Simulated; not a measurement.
Input and command of a calculation (plane waves; scalar-relativistic PAW potentials unless the input names others):

```yaml
crystal:
  lattice:
    - [4.1229878062, 0.0, 0.0]
    - [0.0, 4.1229878062, 0.0]
    - [0.0, 0.0, 4.1229878062]
  atoms:
    - { symbol: "Y", position: [0.0, 0.0, 0.0], spin: 2.0 }
    - { symbol: Pt, position: [0.0, 0.5, 0.5], spin: 3.0 }
    - { symbol: Pt, position: [0.5, 0.0, 0.5], spin: 3.0 }
    - { symbol: Pt, position: [0.5, 0.5, 0.0], spin: 3.0 }
basis:
  ecutwfc: 420
kpoints:
  mp_grid: { grid: [12, 12, 12] }
hamiltonian:
  xc: pbe
scf:
  occupations: { method: gaussian, width: 0.1 }
  convergence: { dr2_threshold: 1.0e-09 }
output:
  forces: true
  eigenvalues: true
  stress: true
magnetization:
  spin_polarized: true
```

```bash
dft run input.yaml --threads 1 --pin off --max-ram 2560MiB --backend cpu --events-out ev --progress --plain --runs-dir out
```

Abridged log:
```
Warning: where an SCF of this run starts from atoms to list the orders of its open shells, Y (site 0, from 0) starts with 1.00 μB on its 4d shell, in the place of the 2.00 μB that the deck gives it: its open shells can hold no more by Hund's first rule. To start from spheres of the given moment, type scf.initial_density.shell_occupations: []
Warning: where an SCF of this run starts from atoms to list the orders of its open shells, Pt (sites 1, 2, 3, from 0) starts with 1.00 μB on its 5d shell and 1.00 μB on its 6s shell, in the place of the 3.00 μB that the deck gives it: its open shells can hold no more by Hund's first rule. To start from spheres of the given moment, type scf.initial_density.shell_occupations: []
Warning: output.stress: scf.convergence.dr2_threshold = 1e-9 eV is looser than the 4e-10 eV advised for a printed stress (1e-10 eV for each atom of the cell: 4). ...
Basis set: ecut = 420 eV, 1357 PW (Γ), exchange–correlation on 60×60×60 points (8 copies of the dense FFT grid, shifted against one another)
Bands: 46, of which v1, the nominal top of the filled ones, is band 33 counted from 1 (32 counted from 0)
Symmetry: 48 space group operations
k-points: 84 of 1728
SCF iter   1: F=—  HF=-41423.251153 eV  |F-HF|=—  |Δ(HF+E_count)|=         —  Δρ=1.01e-1 (↑1.01e-1 ↓5.54e-2) dr2=1.43e1  dr2_m=2.08e0  M=0.676 μB ∫|m|=0.770 μB  β_m=0.30  ethr=3.10e-3  ⟨swp⟩=6.4  Hψ=27849  notcnv=0  defer=46
Mixer restart at iter 1: flushing history
spin=Collinear: Kerker preconditioning applied to the charge; magnetization (m = ρ↑ − ρ↓) channel mixes plain (no charge-response kernel on spin).
SCF iter   2: F=—  HF=-41422.468535 eV  |F-HF|=—  |Δ(HF+E_count)|=   7.83e-1  Δρ=6.89e-2 (↑6.89e-2 ↓3.94e-2) dr2=7.01e0  dr2_m=1.04e0  M=0.544 μB ∫|m|=0.607 μB  β_m=0.61  ethr=3.10e-3  ⟨swp⟩=2.2  Hψ=12378  notcnv=0  defer=910
SCF iter   3: F=—  HF=-41421.536578 eV  |F-HF|=—  |Δ(HF+E_count)|=   9.32e-1  Δρ=9.91e-3 (↑9.26e-3 ↓9.91e-3) dr2=1.86e-1  dr2_m=1.13e-2  M=0.075 μB ∫|m|=0.124 μB  β_m=0.81  ethr=3.10e-3  ⟨swp⟩=2.9  Hψ=14289  notcnv=0  defer=910
SCF iter   4: F=—  HF=-41421.672424 eV  |F-HF|=—  |Δ(HF+E_count)|=   1.36e-1  Δρ=1.64e-3 (↑1.36e-3 ↓1.64e-3) dr2=5.37e-3  dr2_m=3.71e-4  M=0.005 μB ∫|m|=0.042 μB  β_m=0.82  ethr=2.86e-4  ⟨swp⟩=2.2  Hψ=15586  notcnv=0  defer=812
SCF iter   5: F=—  HF=-41421.670803 eV  |F-HF|=—  |Δ(HF+E_count)|=   1.62e-3  Δρ=1.01e-3 (↑1.01e-3 ↓5.48e-4) dr2=2.10e-3  dr2_m=7.76e-5  M=0.000 μB ∫|m|=0.019 μB  β_m=0.91  ethr=8.27e-6  ⟨swp⟩=2.2  Hψ=12049  notcnv=0  defer=812
SCF iter   6: F=—  HF=-41421.671486 eV  |F-HF|=—  |Δ(HF+E_count)|=   6.83e-4  Δρ=3.63e-4 (↑3.63e-4 ↓2.27e-4) dr2=2.74e-4  dr2_m=2.16e-5  M=-0.001 μB ∫|m|=0.007 μB  β_m=0.95  ethr=3.23e-6  ⟨swp⟩=2.2  Hψ=10369  notcnv=0  defer=812
SCF iter   7: F=—  HF=-41421.671518 eV  |F-HF|=—  |Δ(HF+E_count)|=   3.24e-5  Δρ=1.04e-4 (↑6.07e-5 ↓1.04e-4) dr2=3.64e-5  dr2_m=8.86e-7  M= 0.000 μB ∫|m|=0.001 μB  β_m=0.98  ethr=4.22e-7  ⟨swp⟩=2.0  Hψ=10419  notcnv=0  defer=812
SCF iter   8: F=—  HF=-41421.671510 eV  |F-HF|=—  |Δ(HF+E_count)|=   8.08e-6  Δρ=1.83e-5 (↑1.73e-5 ↓1.83e-5) dr2=2.04e-6  dr2_m=4.75e-9  M= 0.000 μB ∫|m|=0.000 μB  β_m=0.99  ethr=5.60e-8  ⟨swp⟩=1.6  Hψ=9011  notcnv=0  defer=812
SCF iter   9: F=—  HF=-41421.671510 eV  |F-HF|=—  |Δ(HF+E_count)|=   4.93e-7  Δρ=4.15e-6 (↑2.05e-6 ↓4.15e-6) dr2=2.17e-8  dr2_m=2.62e-9  M=0.000 μB ∫|m|=0.000 μB  β_m=0.99  ethr=3.13e-9  ⟨swp⟩=2.3  Hψ=9943  notcnv=0  defer=812
SCF iter  10: F=—  HF=-41421.671510 eV  |F-HF|=—  |Δ(HF+E_count)|=   5.26e-9  Δρ=1.57e-6 (↑1.57e-6 ↓6.50e-7) dr2=4.34e-9  dr2_m=2.00e-10  M=0.000 μB ∫|m|=0.000 μB  β_m=1.00  ethr=3.34e-11  ⟨swp⟩=2.0  Hψ=11687  notcnv=0  defer=812
SCF iter  11: F=—  HF=-41421.671510 eV  |F-HF|=—  |Δ(HF+E_count)|=  7.13e-10  Δρ=1.19e-7 (↑8.72e-8 ↓1.19e-7) dr2=1.31e-11  dr2_m=3.37e-12  M=0.000 μB ∫|m|=0.000 μB  β_m=1.00  ethr=6.68e-12  ⟨swp⟩=2.4  Hψ=11381  notcnv=0  defer=812
SCF iter  12: F=-41421.671510 eV  HF=-41421.671510 eV  |F-HF|=1.46e-11  |Δ(HF+E_count)|=  2.18e-11  Δρ=3.29e-8 (↑3.29e-8 ↓2.30e-8) dr2=2.36e-12  dr2_m=4.49e-14  M=0.000 μB ∫|m|=0.000 μB  ethr=1.00e-12  ⟨swp⟩=7.6  Hψ=26318  notcnv=0
SCF 1 converged in 12 iterations: F = -41421.671510 eV  dr2 = 2.36e-12
WARN: the starting moments were not kept: the SCF closed with an absolute magnetisation of 5.5e-7 μB, where they sum to 11 μB in size (4 sites). That is at most 0.1 of that sum. Measured as dr2_m measures the in/out step, that magnetisation stands 4.4e-14 eV from none, at or under the dr2_threshold of 1.0e-9 eV: it is no larger than a step whose dr2_m would equal this threshold. The system may hold no moment; this SCF shows only that its start led to no more than that. To try another start: raise the starting moments (crystal.atoms[].spin, magnetization.per_species, magnetization.initial_magne ...
SCF converged after 12 iterations
Magnetization: 0.0000 μB (32.5000 up, 32.5000 down)
Absolute magnetization: 0.0000 μB (∫|ρ↑−ρ↓|, with the PAW one-centre terms)
Spin contamination: 0.0000 ħ² per cell (⟨S²⟩ above its minimum at these occupations)
Per-site moments (μB) at R_I (Å): [(-3.03383995e-8, 1.20259946), (1.35879721e-7, 1.20259946), (1.35879720e-7, 1.20259946), (1.35879721e-7, 1.20259946)]
Free energy (F): -41421.671510 eV
Harris-Foulkes:  -41421.671510 eV  (|F-HF|=1.46e-11)
Internal energy: -41421.656680 eV  (E = F + TS)
E sigma→0 (E₀):  -41421.664095 eV
Entropy (-TS):   -0.014830 eV (-3.708 meV/atom)
Fermi energy:    19.025122 eV
--- Forces (eV/Å), atoms counted from 1 ---
  atom   1  Y      0.00000000     0.00000000     0.00000000
  atom   2  Pt     0.00000000     0.00000000     0.00000000
  atom   3  Pt     0.00000000     0.00000000     0.00000000
  atom   4  Pt     0.00000000     0.00000000     0.00000000
--- Stress (GPa, compression-positive) ---
       -0.000239       0.000000       0.000000
        0.000000      -0.000239       0.000000
        0.000000       0.000000      -0.000239
  P = ⅓ Tr σ = -0.0002 GPa (-0.002 kbar)
```

Apart from outputs, empty bands and the relaxation, which only the reference makes, the input differs from a reference run on usual settings in magnetization: not typed → {"spin_polarized": true} (ferro starting moments); scf.convergence.dr2_threshold: not typed → 1e-09. The reference, at the same geometry, ended its own course with pressure 0.00 GPa, largest force 0.000 eV/Å, no gap on the mesh. This run converged in 12 SCF iterations with an energy at zero smearing within 0.01 meV/atom of the reference's, pressure 0.00 GPa, largest force 0.000 eV/Å, no gap on the mesh.

It took 28 s on 1 thread of Intel(R) Xeon(R) 6975P-C (Granite Rapids), on a shared host, peak memory 0.65 GiB.